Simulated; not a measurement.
# WP (rocksalt): other levels of theory at one geometry

The task here is to estimate one member of a computed series from the others.

Method: DFT at several levels, plane waves, PAW.

3 further runs of the same task are left out: 1 that didn't finish, 2 set aside as unsound or not needed. Runs told in other sessions of the task aren't counted.

**The system as given**

The structure is cubic, space group Fm-3m (No. 225). The conventional cell has a = 4.966 Å, b = 4.966 Å, c = 4.966 Å, α = 90.00°, β = 90.00°, γ = 90.00°. W (site symmetry m-3m) is surrounded by 6 P at 2.48 Å. Around P (site symmetry m-3m) lie 6 W at 2.48 Å.

Structure file:

```xyz
2
Lattice="0.0000 2.4829 2.4829 2.4829 0.0000 2.4829 2.4829 2.4829 0.0000" Properties=species:S:1:pos:R:3 pbc="T T T"
W     2.4829    2.4829    2.4829
P     0.0000    0.0000    0.0000
```

This cell comes from an earlier session at PBE: 15.306 Å³/atom at 0.02 GPa, on a 12×12×12 mesh, metallic.

Levels to run: PBE+SOC; r²SCAN; PBEsol; LDA; HSE06. Hardware: 2 threads of Arm Neoverse V2, shared host.

The first run:

input.yaml

```yaml
crystal:
  lattice:
    - [0.0, 2.4828567913, 2.4828567913]
    - [2.4828567913, 0.0, 2.4828567913]
    - [2.4828567913, 2.4828567913, 0.0]
  atoms:
    - { symbol: W, position: [0.5, 0.5, 0.5] }
    - { symbol: P, position: [0.0, 0.0, 0.0] }
basis:
  ecutwfc: 420
  ecutrho_ratio: 4
kpoints:
  mp_grid: { grid: [12, 12, 12] }
hamiltonian:
  xc: pbe
scf:
  occupations: { method: gaussian, width: 0.05 }
output:
  forces: true
  stress: true
  eigenvalues: true
  populations: true
  dos: { projected: true, de: 0.02 }
  write_density: true
  write_potential: true
  elf: true
  volumetric_format: npy
magnetization:
  noncollinear: true
  spin_orbit: true
```

Run with:

```sh
> dft run input.yaml --threads 2 --pin off --max-ram 2662MiB --backend cpu --events-out ev --progress --plain --runs-dir out
```

Steps of the session up to this table: PBE+SOC; r²SCAN; PBEsol; LDA; HSE06.

One table of the session follows, with a row left open; its other results are not shown here.

| level | pressure (GPa) |
| --- | --- |
| PBE | 0.0 |
| LDA | -9.5 |
| PBEsol | ? |
| PBE+SOC | 0.4 |
| r²SCAN | -2.9 |
| HSE06 | -7.0 |

Q: Estimate the row for PBEsol from the others.

The run gave: pressure (GPa): -6.1. In the column «pressure (GPa)» it lies between HSE06 (-7.0) and r²SCAN (-2.9).

The pressure runs from -9.5 GPa (LDA) to 0.4 GPa (PBE+SOC); a negative pressure means that level wants a smaller cell, a positive one a larger cell. Total energies of different levels have different zeros and can't be compared.

To keep in mind: Warnings in the runs' records: stress exchange threshold loose, stress scf threshold loose, filled band counts differ across k points.

Wall-clock times with 2 atoms in the input: LDA single point, 1.1 s; PBEsol single point, 1.2 s; r2SCAN single point, 3.2 s; PBE single point with spin-orbit coupling, 8.1 s; PBE single point, 9.3 s; HSE06 single point, 29 s. They ran on 2 threads of Arm Neoverse V2. This isn't a like-for-like benchmark. The machines were shared, and the program was a development build.
